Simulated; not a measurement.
# CoO (P-6m2): notebook, part 2 of 2

Earlier steps stand in the parts before.

## Step 3: Single point, PBE (another cell of the same crystal, with 4 atoms)

Input file input.yaml:

```yaml
crystal:
  lattice:
    - [-1.41423, 2.44951, 2.72172]
    - [2.82845, 0.0, 2.72172]
    - [1.41422, 2.44951, 0.0]
  atoms:
    - { symbol: Co, position: [0.25, 0.25, 0.75] }
    - { symbol: Co, position: [0.75, 0.75, 0.25] }
    - { symbol: O, position: [0.83333, 0.16667, 0.5] }
    - { symbol: O, position: [0.33333, 0.66667, 0.0] }
hamiltonian:
  xc: pbe
  pseudopotentials: { kind: paw }
kpoints:
  mp_grid: { grid: [8, 8, 8] }
scf:
  occupations: { method: fermi_dirac, width: 0.05 }
output:
  forces: true
  stress: true
  eigenvalues: true
```

Potentials or basis: built-in PAW.

Run with:

```bash
> dft run input.yaml --threads 2 --pin off --max-ram 5632MiB --backend cpu --events-out ev --progress --plain --runs-dir out
```

Standard output:

```text
Warning: RAYON_NUM_THREADS=2 ignored (pool sized by the plan → 2); use --threads N
Engine: dft, aarch64-unknown-linux-gnu
Pseudopotentials: kind: paw
Pseudopotential: Co, paw, valence charge 17, recommended cutoff 420 eV (normal), Co.paw
Pseudopotential: O, paw, valence charge 6, recommended cutoff 420 eV (normal), O.paw
Functional definition: PBE
  parameter kappa = 0.804
  parameter beta = 0.06672455060314922
[... 49 lines left out ...]
  Σ components = -11382.807117   (vs F -11382.807117, Δ=0.00e0)
--- Forces (eV/Å), atoms counted from 1 ---
  atom   1  Co    -0.00585146     0.00337833    -0.00000000
  atom   2  Co    -0.00585146     0.00337833    -0.00000000
  atom   3  O      0.00584892    -0.00337687     0.00000000
  atom   4  O      0.00584892    -0.00337687     0.00000000
  max |Σ_I F_I| component: 5.08e-6 eV/Å
--- Stress (GPa, compression-positive) ---
      -11.687508      -0.003009       0.000000
       -0.003009     -11.690982       0.000000
        0.000000       0.000000     -13.182334
  P = ⅓ Tr σ = -12.1869 GPa (-121.869 kbar)
--- Band table (eV; the first three rows and the last of 95) ---
  k-point 0: bands = ["-80.7474", "-80.7348", "-44.1895", "-44.1292", "-44.0460", "-43.9974", "-43.9889", "-43.9877", "-6.4858", "-4.7860", "7.1075", "7.4877", "8.9985", "9.7421", "9.7426", "10.3368", "11.2878", "12.6786", "13.4896", "13.4902", "13.8436", "13.8495", "14.0148", "14.2508", "14.2513", "15.1622", "15.2089", "19.9559"]
  k-point 1: bands = ["-80.7464", "-80.7348", "-44.1865", "-44.1311", "-44.0434", "-44.0035", "-43.9947", "-43.9906", "-6.3363", "-4.7803", "7.1700", "7.4790", "8.9202", "9.2253", "9.7801", "9.8645", "11.5963", "12.6202", "13.3943", "13.5995", "13.6908", "13.9300", "14.0161", "14.1588", "14.2509", "15.2290", "16.0962", "20.1699"]
  k-point 2: bands = ["-80.7438", "-80.7350", "-44.1785", "-44.1364", "-44.0361", "-44.0179", "-44.0117", "-43.9955", "-5.9440", "-4.7817", "7.3453", "7.5609", "8.2417", "8.5789", "9.1745", "9.7644", "11.9266", "12.6238", "13.1881", "13.6031", "13.7686", "13.8087", "13.8482", "14.3424", "14.5051", "15.0590", "17.8873", "20.8013"]
  k-point 94: bands = ["-80.7412", "-80.7407", "-44.2002", "-44.1216", "-44.0546", "-44.0040", "-43.9829", "-43.9817", "-5.4557", "-5.3034", "5.4988", "6.1489", "9.4838", "9.9970", "10.2339", "10.2345", "11.5846", "12.6771", "12.6777", "13.3237", "13.6429", "13.7822", "13.9357", "14.1306", "14.1311", "14.8490", "20.0214", "21.2400"]
```

Wall time 5.8 s (2 threads of Arm Neoverse V2, shared host); peak memory 0.39 GiB.

What came out:

```yaml
Free_energy: -11382.8071 eV
Pressure: -12.2 GPa
Largest_force: 0.007 eV/Å
Band_gap_on_the_k_mesh: none (metal or under the smearing width)
```

Forces on the atoms (eV/Å):
```
Co  -0.006  0.003  0.000
Co  -0.006  0.003  0.000
O    0.006 -0.003  0.000
O    0.006 -0.003  0.000
```

Stress tensor (GPa, compression positive):
```
-11.69   0.00   0.00
  0.00 -11.69   0.00
  0.00   0.00 -13.18
```

Caveat: the pressure holds a Pulay correction of +0.7 GPa for the finite cutoff; the run has no spin polarisation; semilocal functionals often make such compounds metallic where correlation or magnetic order opens a gap, which also shifts bond lengths.

## Step 4: Single point, PBE, collinear spin, ferromagnetic start (another cell of the same crystal, with 4 atoms)

input.yaml, as its differences from that of step 3:

```diff
@@ -6,4 +6,4 @@
   atoms:
-    - { symbol: Co, position: [0.25, 0.25, 0.75] }
-    - { symbol: Co, position: [0.75, 0.75, 0.25] }
+    - { symbol: Co, position: [0.25, 0.25, 0.75], spin: 2.0 }
+    - { symbol: Co, position: [0.75, 0.75, 0.25], spin: 2.0 }
     - { symbol: O, position: [0.83333, 0.16667, 0.5] }
@@ -13,2 +13,4 @@
   pseudopotentials: { kind: paw }
+magnetization:
+  spin_polarized: true
 kpoints:
@@ -21 +23,5 @@
   eigenvalues: true
+  write_density: true
+  write_potential: true
+  elf: true
+  volumetric_format: npy
```

Run with:

```bash
> dft run input.yaml --threads 2 --pin off --max-ram 5632MiB --backend cpu --events-out ev --progress --plain --runs-dir out
```

Run time: 25 s. Hardware: 2 threads of Arm Neoverse V2, shared host; peak memory 0.47 GiB.

It converged, with:

- Free energy: -11383.9937 eV
- Pressure: 0.1 GPa
- Band gap on the k mesh: none (metal or under the smearing width)
- Net moment: 6.00 μB per cell
- Absolute moment: 6.10 μB per cell
- Site moments: Co +2.50; O +0.42 μB

Stress tensor (GPa, compression positive):
```
0.09 0.08 0.00
0.08 0.17 0.00
0.00 0.00 0.00
```

Levels at points of the mesh, in eV from the Fermi level:
Spin up:
```
             k point  band 24  band 25  band 26  band 27  band 28  band 29
  (0.00, 0.00, 0.00)    -1.06    -1.05    -0.37     0.60     5.04    10.69
 (0.00, 0.00, -0.50)    -2.02    -0.99    -0.99     6.47     6.47     9.54
 (0.00, -0.50, 0.00)    -1.60    -1.08    -1.08     4.90     4.90    11.26
(0.00, -0.50, -0.50)    -2.06    -0.67    -0.37     5.04     5.47     8.58
(-0.50, -0.50, 0.00)    -1.30    -1.30    -0.67     5.47     6.75     6.80
```
Spin down:
| k point | band 17 | band 18 | band 19 | band 20 | band 21 | band 22 | band 23 | band 24 |
| --- | --- | --- | --- | --- | --- | --- | --- | --- |
| (0.00, 0.00, 0.00) | -2.70 | -1.18 | 0.23 | 0.26 | 0.29 | 0.29 | 0.64 | 0.79 |
| (0.00, 0.00, -0.50) | -1.35 | -1.35 | -0.10 | -0.10 | 0.15 | 0.15 | 0.74 | 0.74 |
| (0.00, -0.50, 0.00) | -1.60 | -1.60 | -0.36 | -0.36 | -0.09 | -0.09 | 0.75 | 0.75 |
| (0.00, -0.50, -0.50) | -2.30 | -1.17 | 0.11 | 0.13 | 0.23 | 0.25 | 0.35 | 0.64 |
| (-0.50, -0.50, 0.00) | -2.31 | -1.01 | -0.99 | -0.13 | 0.11 | 0.13 | 0.36 | 0.94 |

Caveat: the pressure holds a Pulay correction of +0.7 GPa for the finite cutoff; semilocal functionals often make such compounds metallic where correlation or magnetic order opens a gap, which also shifts bond lengths.

## Step 5: Summary

| spin | gap on the mesh (eV) | pressure (GPa) | moment (μB) | largest force (eV/Å) |
| --- | --- | --- | --- | --- |
| collinear, antiferromagnetic start | none | 1.2 | 0.00 | 0.28 |
| off | none | -12.2 | - | 0.01 |
| collinear, ferromagnetic start | none | 0.1 | 6.00 | - |

Alike in all rows: task single point; level PBE; potentials or basis built-in PAW; cell another cell of the same crystal, with 4 atoms; k mesh 8 × 8 × 8; cutoff (eV) 420; smearing fermi-dirac 0.05 eV.

Caveats: semilocal functionals often make such compounds metallic where correlation or magnetic order opens a gap, which also shifts bond lengths.

Absolute energies hang on the potentials; compare differences alone.
